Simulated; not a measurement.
What settings do to one calculation: Sb started on a S site next to a S vacancy in antifluorite Li2S, 23 atoms, charge +1

unnamed code (PAW, plane waves), atoms fixed. The base input:

```yaml
crystal:
  lattice:
    - [11.313908, 0.000000, 0.000000]
    - [0.000000, 5.656954, 0.000000]
    - [0.000000, 0.000000, 5.656954]
  atoms:
    - { symbol: Li, position: [0.369369, 0.264582, 0.264193] }
    - { symbol: Li, position: [0.880508, 0.280230, 0.254149] }
    - { symbol: Li, position: [0.115775, 0.775282, 0.263425] }
    - { symbol: Li, position: [0.620262, 0.704763, 0.223324] }
    - { symbol: Li, position: [0.112893, 0.252087, 0.740978] }
    - { symbol: Li, position: [0.633734, 0.259957, 0.753961] }
    - { symbol: Li, position: [0.137206, 0.251952, 0.258785] }
    - { symbol: Li, position: [0.613109, 0.283062, 0.279715] }
    - { symbol: Li, position: [0.380904, 0.756277, 0.748160] }
    - { symbol: Li, position: [0.881722, 0.779330, 0.757062] }
    - { symbol: Li, position: [0.366319, 0.749235, 0.248374] }
    - { symbol: Li, position: [0.865508, 0.742180, 0.249463] }
    - { symbol: Li, position: [0.373418, 0.253594, 0.741846] }
    - { symbol: Li, position: [0.872612, 0.240174, 0.755867] }
    - { symbol: Li, position: [0.122114, 0.739240, 0.740302] }
    - { symbol: Li, position: [0.618066, 0.700713, 0.744994] }
    - { symbol: S, position: [0.003984, 0.007721, 0.982558] }
    - { symbol: S, position: [0.257421, 0.508485, 0.015636] }
    - { symbol: S, position: [0.757771, 0.487565, 0.015171] }
    - { symbol: S, position: [0.278658, 0.007506, 0.510032] }
    - { symbol: S, position: [0.752988, 0.989162, 0.512554] }
    - { symbol: S, position: [0.994036, 0.535811, 0.482974] }
    - { symbol: Sb, position: [0.490942, 0.456053, 0.510612] }
kpoints:
  mp_grid: { grid: [2, 2, 2], shift: [0.5, 0.5, 0.5] }
hamiltonian:
  xc: pbesol
total_charge: 1
scf:
  occupations: { method: fermi_dirac, width: 0.01 }
output:
  forces: true
  eigenvalues: true
  populations: true
  charged_corrections: { epsilon: 7.5 }
  write_density: true
  write_potential: true
  elf: true
  volumetric_format: npy
```

Command:

```sh
dft run in.yaml --threads 8 --pin off --max-ram 13300MiB --runs-dir r --events-out ev --progress --plain
```

It converged in 9 iterations and 1.4 s of wall time on 8 threads of an EPYC 9R45 processor, on a host shared with other runs; peak host memory 0.89 GiB; largest force component 3.20 eV/Å. The cutoff was the default, 420 eV. The base isn't a converged reference: it has few k points, and its atoms are unrelaxed. Each run below changes the keys shown and caps the iterations.

```
run                                                                         changed     ending  iterations  free energy less the base (meV per atom)  rms change of forces (eV/Å)  change of pressure (GPa)  wall time (s, shared host)
  1                                                dr2_threshold 1e-05, max_iter 60  converged           7                                       0.0                        0.000                         –                       1 CPU
  2                                          xc hf, dispersion d3bjatm, max_iter 70  converged          25                                other zero                        0.317                         –                      36 CPU
  3                                                    max_iter 80, total_charge -1  converged           8                                other zero                        0.727                         –                       1 CPU
  4           xc r2scan, xc_grid 1 (2 is the default), mixing beta 1.0, max_iter 50  converged           9                                other zero                        0.092                         –                     2.3 CPU
  5  xc_grid 3 (2 is the default), n_extra_bands 4, dispersion d3bjatm, max_iter 90  converged           9                                other zero                        0.005                         –                     1.1 CPU
  6                            dr2_threshold 0.0001, max_iter 14, occupations fixed  converged           6                                       0.0                        0.001                         –                     1.3 CPU
```

«Other zero»: another functional, charge or dispersion term moves the zero of energy, so the difference says nothing of accuracy.

Runs with exact exchange count the iterations of all their loops.

Question: Which changes leave the result alone, and which of the same physical model moves the forces most?

Answer: The forces move by under 0.002 eV/Å in runs 1, 6. Among the runs with the same functional, charge and dispersion term, none moves them by over 0.01 eV/Å.
